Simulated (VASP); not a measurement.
A run of VASP 6.6.1 is set up as follows.

Contents of POSCAR:

```
Os
1.0
    0.0000000000      2.5271650258      2.5271650258
    2.5271650258      0.0000000000      2.5271650258
    2.5271650258      2.5271650258      0.0000000000
Os
2
Direct
    0.5000000000      0.5000000000      0.5000000000
    0.7500000000      0.7500000000      0.7500000000
```

The input INCAR.step1:

```
ALGO = Normal
EDIFF = 1E-4
ENCUT = 520
GGA = PE
ISMEAR = 0
LASPH = T
LCHARG = F
LREAL = F
LWAVE = T
NBANDS = 15
NELM = 100
PREC = Accurate
SIGMA = 0.1
```

INCAR.step2

```
ALGO = Normal
EDIFF = 1E-7
ENCUT = 520
ISIF = 2
ISMEAR = 0
ISTART = 1
LASPH = T
LCHARG = F
LMIXTAU = T
LREAL = F
LWAVE = F
METAGGA = R2SCAN
NBANDS = 15
NELM = 100
PREC = Accurate
SIGMA = 0.1
```

Contents of KPOINTS:

```
k-points
0
Gamma
  6 6 6
```

Potentials or basis: VASP PAW PBE potentials, release 64 (Os).

The run is started by

```bash
$ cat potpaw_PBE.64/Os/POTCAR > POTCAR
$ cp INCAR.step1 INCAR
$ mpirun -np 1 vasp_std > vasp.out
$ cp INCAR.step2 INCAR
$ mpirun -np 1 vasp_std > vasp.out
```

Q: Predict the band gap on the k mesh.

A: None (metal or under the smearing width).

Q: Estimate the pressure.

A: 98.5 GPa.

Caveat: the pressure on the cell as given is tens of GPa; the PAW data sets were made with another functional, which shifts forces and pressure a little. The run has no spin-orbit coupling, so splittings on Os are missing.

Cost: the r2SCAN single point behind this (2 atoms in its input) took 28 s on one MPI rank of Intel Xeon 6975P-C (Granite Rapids). The host was shared, so the time is rough.
